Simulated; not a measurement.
All numbers below come from DFT PBE, scalar-relativistic, plane waves, PAW. Several structures of ZrGe₅ were relaxed, and the powder pattern of one of them was computed from 10° to 70° in 2θ (λ = 1.5406 Å; lines under 1 % are left out).

Cu Kα1 powder pattern (kinematic, no thermal factors).
```json
{"2θ (°)": "13.94", "relative intensity": "54"}
{"2θ (°)": "19.77", "relative intensity": "6"}
{"2θ (°)": "23.61", "relative intensity": "11"}
{"2θ (°)": "27.52", "relative intensity": "10"}
{"2θ (°)": "28.10", "relative intensity": "36"}
{"2θ (°)": "30.98", "relative intensity": "100"}
{"2θ (°)": "31.50", "relative intensity": "26"}
{"2θ (°)": "37.02", "relative intensity": "12"}
{"2θ (°)": "39.74", "relative intensity": "42"}
{"2θ (°)": "42.71", "relative intensity": "24"}
{"2θ (°)": "45.14", "relative intensity": "27"}
{"2θ (°)": "47.11", "relative intensity": "57"}
{"2θ (°)": "48.31", "relative intensity": "20"}
{"2θ (°)": "49.38", "relative intensity": "25"}
{"2θ (°)": "50.53", "relative intensity": "4"}
{"2θ (°)": "51.56", "relative intensity": "4"}
{"2θ (°)": "56.82", "relative intensity": "10"}
{"2θ (°)": "58.09", "relative intensity": "11"}
{"2θ (°)": "58.81", "relative intensity": "9"}
{"2θ (°)": "61.99", "relative intensity": "17"}
{"2θ (°)": "65.46", "relative intensity": "1"}
{"2θ (°)": "66.43", "relative intensity": "13"}
{"2θ (°)": "67.30", "relative intensity": "2"}
{"2θ (°)": "68.25", "relative intensity": "16"}
```

Question: Which structure gives it?
A.

Space group P-62m (No. 189). a = 5.151 Å, b = 5.151 Å, c = 4.917 Å, α = 90.00°, β = 90.00°, γ = 120.00°
```
atom  site  symmetry       x       y       z
  Zr    1a      -62m  0.0000  0.0000  0.0000
  Ge    3g       m2m  0.6876  0.0000  0.5000
  Ge    2c      -6.. 0.3333  0.6667  0.0000
```

B.

Space group P-6m2 (No. 187). a = 3.145 Å, b = 3.145 Å, c = 13.775 Å, α = 90.00°, β = 90.00°, γ = 120.00°
| atom | site | symmetry | x | y | z |
| --- | --- | --- | --- | --- | --- |
| Zr | 1a | -6m2 | 0.0000 | 0.0000 | 0.0000 |
| Ge | 2i | 3m. | 0.6667 | 0.3333 | 0.8355 |
| Ge | 2g | 3m. | 0.0000 | 0.0000 | 0.6712 |
| Ge | 1f | -6m2 | 0.6667 | 0.3333 | 0.5000 |

C.

Space group P4/mmm (No. 123). a = 6.346 Å, b = 6.346 Å, c = 3.765 Å, α = 90.00°, β = 90.00°, γ = 90.00°
```json
{"atom": "Zr", "site": "1d", "symmetry": "4/mmm", "x": "0.5000", "y": "0.5000", "z": "0.5000"}
{"atom": "Ge", "site": "4n", "symmetry": "m2m.", "x": "0.8118", "y": "0.5000", "z": "0.0000"}
{"atom": "Ge", "site": "1b", "symmetry": "4/mmm", "x": "0.0000", "y": "0.0000", "z": "0.5000"}
```

Answer: C. Its strongest line, at 2θ = 30.98°, has d = λ/(2 sin θ) = 2.884 Å and is the (1 1 1) reflection of the conventional P4/mmm cell with a = 6.346 Å, c = 3.765 Å. The others have their strongest lines at 39.5° (A); 38.4° (B).

The cells needn't be stable.
